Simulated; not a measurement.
Polymorphs of Hf₂TaN₄

Computed with DFT PBE, scalar-relativistic, plane waves, PAW. Settings: cutoff 420 eV, Γ-centred meshes spaced at most about 0.3 Å⁻¹, and about 0.25 Å⁻¹ or finer for metals (2π included), Gaussian smearing. No spin polarisation.

The zero of energy is the elements' standard structures at the same level (N₂ as a molecule); no fitted shifts are applied.

Temperature and zero-point effects are left out. The comparison covers the computed candidates alone. The k mesh leaves some 4 meV/atom of noise in the energy of each metallic cell. These runs have no spin–orbit coupling, which can matter for Hf and Ta. A magnetic state wasn't ruled out in cells without spin, among them C2/m, Cmmm, P3m1, P2/m.

Invented guesses were relaxed alike, and ends that match in structure were merged. ΔE counts from the first row. Coordination counts N atoms around Hf and Ta (those within 1.25 times the shortest such distance or 1.15 times the sum of covalent radii; a plus sign parts nearer from farther groups; a slash parts the counts of unlike sites). The ends were matched against large subsets of the Crystallography Open Database and the Materials Project, so a missing match doesn't prove that a structure is unreported.

| # | reached from | type and space group | atoms | Å³/atom | coordination | ΔE (meV/atom) | gap on mesh (eV) | in databases |
| --- | --- | --- | --- | --- | --- | --- | --- | --- |
| 1 | MgV2O4 type (P-1), changed on relaxing | C2/m (No. 12) | 7 | 12.6 | Hf 6, Ta 6 | 0 | 0.00 | no match |
| 2 | Ca2SnS4 type (Cmmm) | Cmmm (No. 65) | 7 | 12.8 | Hf 6, Ta 6 | 59 | 0.00 | no match |
| 3 | ZnIn2S4 type (P3m1) | P3m1 (No. 156) | 7 | 13.3 | Hf 4+1/6, Ta 4+1 | 85 | 0.00 | no match |
| 4 | a cell proposed by chemical analogy | Pbam (No. 55) | 14 | 11.6 | Hf 6+1, Ta 6 | 86 | 0.00 | no match |
| 5 | a cell proposed by chemical analogy | spinel, Fd-3m (No. 227) | 14 | 12.9 | Hf 6, Ta 4 | 92 | 0.00 | no match |
| 6 | Cu2AgO4 type (P-1), changed on relaxing | P2/m (No. 10) | 7 | 12.5 | Hf 6, Ta 6 | 148 | 0.00 | no match |

The lowest: Space group C2/m (No. 12), monoclinic, a = 10.275 Å, b = 3.165 Å, c = 5.630 Å, β = 106.0°. Around Hf lie 6 N at 2.11–2.33 Å, 1 Ta at 3.07 Å, 6 Hf at 3.17–3.36 Å and 2 Ta at 3.27 Å; Ta has 2 N at 2.06 Å, 4 N at 2.20 Å, 2 Hf at 3.07 Å, 2 Ta at 3.17 Å and 4 Hf at 3.27 Å; N on its first site has 1 Ta at 2.06 Å and 3 Hf at 2.11–2.20 Å; around N on its second site lie 2 Ta at 2.20 Å and 3 Hf at 2.22–2.33 Å. Its energy over the elements is −1.42 eV/atom. Whether it is stable depends on the other phases of the system, which aren't compared here. An observed structure of this formula, if there is one, may be missing.

```
Hf Ta N
1.0
     5.13755   -1.58252    0.00000
     5.13755    1.58252    0.00000
    -1.55052    0.00000    5.41220
Hf Ta N
2 1 4
Direct
  0.22089 0.22089 0.22693
  0.77911 0.77911 0.77307
  0.00000 0.00000 0.50000
  0.14386 0.14386 0.83830
  0.61946 0.61946 0.38802
  0.85614 0.85614 0.16170
  0.38054 0.38054 0.61198
```

The second: Space group Cmmm (No. 65), orthorhombic, a = 6.462 Å, b = 8.789 Å, c = 3.151 Å. Around Hf lie 6 N at 2.21–2.26 Å, 4 Ta at 3.15 Å and 4 Hf at 3.15–3.23 Å; Ta is surrounded by 6 N at 2.11–2.14 Å, 8 Hf at 3.15 Å and 2 Ta at 3.15 Å; N on a site of symmetry m2m is surrounded by 1 Ta at 2.14 Å and 4 Hf at 2.26 Å; around N on a site of symmetry 2mm lie 2 Ta at 2.11 Å and 2 Hf at 2.21 Å. Counting N atoms around Hf and Ta, the first and the second both have Hf 6, Ta 6. Cells relaxed within their symmetry can be saddle points.

```
Hf Ta N
1.0
     3.23087   -4.39470    0.00000
     3.23087    4.39470    0.00000
     0.00000    0.00000    3.15086
Hf Ta N
2 1 4
Direct
  0.50000 0.00000 0.50000
  0.00000 0.50000 0.50000
  0.00000 0.00000 0.00000
  0.24328 0.75672 0.00000
  0.75672 0.24328 0.00000
  0.21679 0.21679 0.50000
  0.78321 0.78321 0.50000
```

Some candidate types were left out of the draw beforehand, so a known form may be missing.
